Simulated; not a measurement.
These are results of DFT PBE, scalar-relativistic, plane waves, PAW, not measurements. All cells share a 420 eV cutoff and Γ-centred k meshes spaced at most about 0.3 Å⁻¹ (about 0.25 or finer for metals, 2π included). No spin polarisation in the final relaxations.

Each of these unrelaxed guesses is relaxed in cell and atoms within its symmetry. A guess keeps its type if space group and coordination stay and the shape of the cell changes little (axis ratios within about 15 %, angles within 6°); the volume may change.

1. SnSe4

```cif
data_structure
_symmetry_space_group_name_H-M 'P6/mmm'
_symmetry_Int_Tables_number 191
_cell_length_a 3.9705
_cell_length_b 3.9705
_cell_length_c 10.3267
_cell_angle_alpha 90.000
_cell_angle_beta 90.000
_cell_angle_gamma 120.000
_cell_volume 140.99
loop_
_atom_site_label
_atom_site_type_symbol
_atom_site_symmetry_multiplicity
_atom_site_Wyckoff_symbol
_atom_site_fract_x
_atom_site_fract_y
_atom_site_fract_z
_atom_site_occupancy
Sn1 Sn 1 b 0.00000 0.00000 0.50000 1
Se1 Se 2 c 0.33333 0.66667 0.00000 1
Se2 Se 2 e 0.00000 0.00000 0.70123 1
```

2. Zn2GeN2

```cif
data_structure
_symmetry_space_group_name_H-M 'P-3m1'
_symmetry_Int_Tables_number 164
_cell_length_a 3.8602
_cell_length_b 3.8602
_cell_length_c 6.1761
_cell_angle_alpha 90.000
_cell_angle_beta 90.000
_cell_angle_gamma 120.000
_cell_volume 79.70
loop_
_atom_site_label
_atom_site_type_symbol
_atom_site_symmetry_multiplicity
_atom_site_Wyckoff_symbol
_atom_site_fract_x
_atom_site_fract_y
_atom_site_fract_z
_atom_site_occupancy
Zn1 Zn 2 d 0.33333 0.66667 0.26430 1
Ge1 Ge 1 a 0.00000 0.00000 0.00000 1
N1 N 2 d 0.33333 0.66667 0.64180 1
```

3. Sc3B2Sb

```cif
data_structure
_symmetry_space_group_name_H-M 'R-3m:H'
_symmetry_Int_Tables_number 166
_cell_length_a 5.4196
_cell_length_b 5.4196
_cell_length_c 11.9520
_cell_angle_alpha 90.000
_cell_angle_beta 90.000
_cell_angle_gamma 120.000
_cell_volume 304.02
loop_
_atom_site_label
_atom_site_type_symbol
_atom_site_symmetry_multiplicity
_atom_site_Wyckoff_symbol
_atom_site_fract_x
_atom_site_fract_y
_atom_site_fract_z
_atom_site_occupancy
Sc1 Sc 9 e 0.16667 0.33333 0.33333 1
B1 B 6 c 0.33333 0.66667 0.53872 1
Sb1 Sb 3 b 0.33333 0.66667 0.16667 1
```

4. TaBr3F2

```cif
data_structure
_symmetry_space_group_name_H-M 'P-3m1'
_symmetry_Int_Tables_number 164
_cell_length_a 4.8500
_cell_length_b 4.8500
_cell_length_c 7.8156
_cell_angle_alpha 90.000
_cell_angle_beta 90.000
_cell_angle_gamma 120.000
_cell_volume 159.22
loop_
_atom_site_label
_atom_site_type_symbol
_atom_site_symmetry_multiplicity
_atom_site_Wyckoff_symbol
_atom_site_fract_x
_atom_site_fract_y
_atom_site_fract_z
_atom_site_occupancy
Ta1 Ta 1 a 0.00000 0.00000 0.00000 1
Br1 Br 1 b 0.00000 0.00000 0.50000 1
Br2 Br 2 d 0.66667 0.33333 0.35706 1
F1 F 2 d 0.33333 0.66667 0.25864 1
```

Question: Which keep their type?

Answer: Guesses 1 and 2 keep their type.

```csv
guess,kept,start group,end group,V start (Å³/atom),V end,"b/a and c/a, end over start",nearest neighbours start,nearest neighbours end
1,yes,P6/mmm,P6/mmm,28.2,40.0,"1.00, 0.95","Se 1/3, Sn 2","Se 1/3, Sn 2"
2,yes,P-3m1,P-3m1,15.9,12.6,"1.00, 1.10","Ge 12, N 4, Zn 4","Ge 12, N 4, Zn 4"
3,no,R-3m,R-3m,16.9,22.6,"1.00, 0.70","B 16, Sb 6, Sc 8","B 1, Sb 6, Sc 2"
4,no,P-3m1,P-3m1,26.5,20.1,"1.00, 1.69","Br 7/12, F 4, Ta 14","Br 7/12, F 6, Ta 6"
```

Neighbours count within 15 % of an atom's shortest distance; end groups are read at 0.02 Å (0.05 Å in metals).

Weakly bound directions are ill-defined at this level, which has no dispersion term (SnSe4 P6/mmm, TaBr3F2 P-3m1). Spin–orbit coupling, which can matter for Sb and Ta, is left out. A magnetic state wasn't ruled out in cells without spin, among them TaBr3F2 P-3m1. Cells relaxed within their symmetry can be saddle points.

In counts of neighbours, a slash parts the counts of unlike sites.

Timing: 4 of the runs behind this (PBE cell relaxation; inputs of 5 to 6 atoms) took 42 s to 2.4 min of wall time each, on one thread of Intel Xeon at 2.5 GHz (Skylake/Cascade Lake). Launch command: `dft run input.yaml --threads 1 --pin off --max-ram 2560MiB --backend cpu --events-out ev --progress --plain --runs-dir out`. The hosts were shared with other jobs. The program was a development build.
